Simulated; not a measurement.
An ordered 6-atom cell of B3Sb2As on the zincblende lattice (Imm2) at its r2SCAN geometry, run at 2 levels of theory. The cell comes from a prototype generator: it can be a known phase or a hypothetical one. Spin polarisation is off.

The r2SCAN input:
```yaml
crystal:
  lattice:
    - [-1.8008092072, 5.4031757289, 2.5503160078]
    - [1.8008092072, -5.4031757289, 2.5503160078]
    - [1.8008092072, 5.4031757289, -2.5503160078]
  atoms:
    - { symbol: As, position: [-0.0032500132, -0.0032500132, 0.0] }
    - { symbol: B, position: [0.2237458262, 0.7237458262, 0.5] }
    - { symbol: Sb, position: [0.3358954379, 0.0008551508, 0.3350402871] }
    - { symbol: B, position: [0.6068038302, 0.7638969426, 0.8429068875] }
    - { symbol: Sb, position: [0.6658148637, 0.0008551508, 0.6649597129] }
    - { symbol: B, position: [0.9209900551, 0.7638969426, 0.1570931125] }
kpoints:
  mp_grid: { grid: [8, 8, 8] }
  band_path:
    path:
      - [0.0, 0.0, 0.0]
      - [0.5, -0.5, 0.5]
      - [0.2777700863, -0.2777700863, 0.7222299137]
      - [-0.2777700863, 0.2777700863, 0.2777700863]
      - [0.3056967453, 0.3056967453, -0.3056967453]
      - [0.6943032547, -0.3056967453, 0.3056967453]
      - [0.0, 0.5, 0.0]
      - [0.25, 0.25, 0.25]
      - [0.5, 0.0, 0.0]
      - [-0.398438, -0.398438, 0.398437]
      - [0.3, -0.3, 0.3]
    npoints: 1
hamiltonian:
  xc: r2scan
scf:
  occupations: { method: fixed }
  n_extra_bands: 5
output:
  forces: true
  stress: true
  eigenvalues: true
```

Main results, then, where recorded, the levels near the gap in eV from the Fermi energy (columns number the bands from 0), one row a point of the path (Γ, X, F₀, Σ₀, Λ₀, G₀, R, W, S, G₀–X (0.48), Γ–X (0.60)):
```
Crystal: 6 atoms, lattice volume = 99.259 Å³
Symmetry: 4 space group operations
Space group: Imm2 (ITA 44)
```
```
Basis set: ecut = 500 eV, 2541 PW (Γ), FFT grids on a1+a2, a2+a3, a3
Bands: 32, of which v1, the nominal top of the filled ones, is band 27 counted from 1 (26 counted from 0)
k-points: 95 of 512 (time reversal used)
Free energy (F): -18331.238342 eV
Fermi energy:    10.783702 eV
--- Forces (eV/Å), atoms counted from 1 ---
  atom   1  As      0.00000      0.00000    -0.00028
  atom   2  B       0.00000      0.00000      0.00003
  atom   3  Sb      0.00000    -0.00014      0.00016
  atom   4  B       0.00000    -0.00002    -0.00002
  atom   5  Sb      0.00000      0.00014      0.00016
  atom   6  B       0.00000      0.00002    -0.00002
--- Stress (GPa, compression-positive) ---
       -0.003194       0.000000       0.000000
        0.000000      -0.000590       0.000000
        0.000000       0.000000      -0.000770
  P = ⅓ Tr σ = -0.0015 GPa (-0.015 kbar)
```
```tsv
band_22	band_23	band_24	band_25	band_26	band_27	band_28	band_29
-3.621	-2.653	-0.196	-0.152	0.000	1.623	2.562	3.052
-3.814	-3.301	-3.229	-1.246	-0.578	0.890	1.418	3.157
-4.348	-4.106	-3.792	-3.623	-2.314	1.253	1.291	2.362
-4.348	-4.106	-3.792	-3.623	-2.314	1.253	1.291	2.362
-3.325	-1.948	-1.838	-1.456	-1.314	0.974	2.069	2.677
-3.325	-1.948	-1.838	-1.456	-1.314	0.974	2.069	2.677
-5.320	-3.944	-3.732	-1.893	-1.878	2.072	3.639	4.014
-5.077	-3.705	-3.317	-2.544	-2.326	2.964	3.192	4.049
-2.916	-2.659	-2.149	-1.820	-1.601	1.685	2.556	2.709
-3.857	-2.176	-2.040	-1.496	-0.799	0.839	1.820	2.506
-4.077	-2.575	-1.786	-1.681	-0.264	1.190	2.598	3.066
```

r2SCAN gives an indirect gap of 0.84 eV, from Γ to G₀–X (0.48 of the way from G₀); the least direct gap is 1.45 eV at Γ–X (0.60 of the way from Γ).

HSE06. Against the first input these blocks differ (the band path and keys that only write files left aside):
```yaml
kpoints:
  mp_grid: { grid: [6, 6, 6] }
hamiltonian:
  xc: hse06
```

```
Basis set: ecut = 420 eV, 1945 PW (Γ), FFT grids on a1+a2, a2, a2+a3
Bands: 32, of which v1, the nominal top of the filled ones, is band 27 counted from 1 (26 counted from 0)
k-points: 46 of 216 (time reversal used)
Exchange kernel: α = 0.2500, screened, ω = 0.2079 Å⁻¹, Wigner–Seitz truncation, v(0) = 1046.7149 eV·Å³, q-mesh 6×6×6
hybrid outer 1: dexx = +1.399e-2 eV, tail = 9.41e-5 eV
hybrid outer 2: dexx = +9.208e-7 eV, tail = 2.70e-8 eV, Δε = 1.60e-3 eV, ΔF = 1.26e-3 eV/Å
Free energy (F): -18301.559022 eV
Fermi energy:    10.498493 eV
--- Forces (eV/Å), atoms counted from 1 ---
  atom   1  As      0.00000      0.00000      0.02508
  atom   2  B       0.00000      0.00000      0.01060
  atom   3  Sb      0.00000    -0.00164      0.00495
  atom   4  B       0.00000    -0.03148    -0.02279
  atom   5  Sb      0.00000      0.00164      0.00495
  atom   6  B       0.00000      0.03148    -0.02279
--- Stress (GPa, compression-positive) ---
       -1.325565       0.000000       0.000000
        0.000000      -1.374363       0.000000
        0.000000       0.000000      -1.425098
  P = ⅓ Tr σ = -1.3750 GPa (-13.750 kbar)
```
```tsv
band_22	band_23	band_24	band_25	band_26	band_27	band_28	band_29
-3.733	-2.743	-0.201	-0.153	0.000	2.115	2.988	3.647
-3.943	-3.390	-3.315	-1.273	-0.585	1.301	1.833	3.720
-4.508	-4.256	-3.918	-3.742	-2.374	1.658	1.703	2.795
-4.508	-4.256	-3.918	-3.742	-2.374	1.658	1.703	2.795
-3.431	-1.998	-1.875	-1.481	-1.345	1.414	2.573	3.210
-3.431	-1.998	-1.875	-1.481	-1.345	1.414	2.573	3.210
-5.536	-4.082	-3.861	-1.941	-1.924	2.591	4.118	4.505
-5.289	-3.826	-3.411	-2.616	-2.386	3.470	3.736	4.529
-2.992	-2.712	-2.208	-1.862	-1.646	2.198	3.043	3.177
-3.991	-2.218	-2.074	-1.529	-0.813	1.254	2.280	2.986
-4.220	-2.632	-1.833	-1.691	-0.266	1.626	3.058	3.592
```

HSE06 gives an indirect gap of 1.25 eV, from Γ to G₀–X (0.48 of the way from G₀); the least direct gap is 1.89 eV at X. With the atoms held, the mean pressure is -1.4 GPa (compression positive). The stress of a hybrid is loosely converged here.

Small level splittings and stresses of the hybrids carry the error of their coarser meshes.

Totals of different functionals can't be compared.

Spin-orbit coupling is left out, which matters wherever the heavy atoms make up the band edges.

Timing: 5 timed runs behind this (inputs of 6 atoms) needed 16 s to 7.8 min of wall time each (median 68 s), on 4 threads of Arm Neoverse V1. Among them: r2SCAN single point, 25 s; r2SCAN relaxation, 1.9 min; HSE06 single point, 7.8 min. Launch command: `dft run input.yaml --threads 4 --pin off --max-ram 6451MiB --backend cpu --events-out ev --progress --plain --runs-dir out`. This isn't a like-for-like benchmark. The hosts were shared, and the program was a development build.
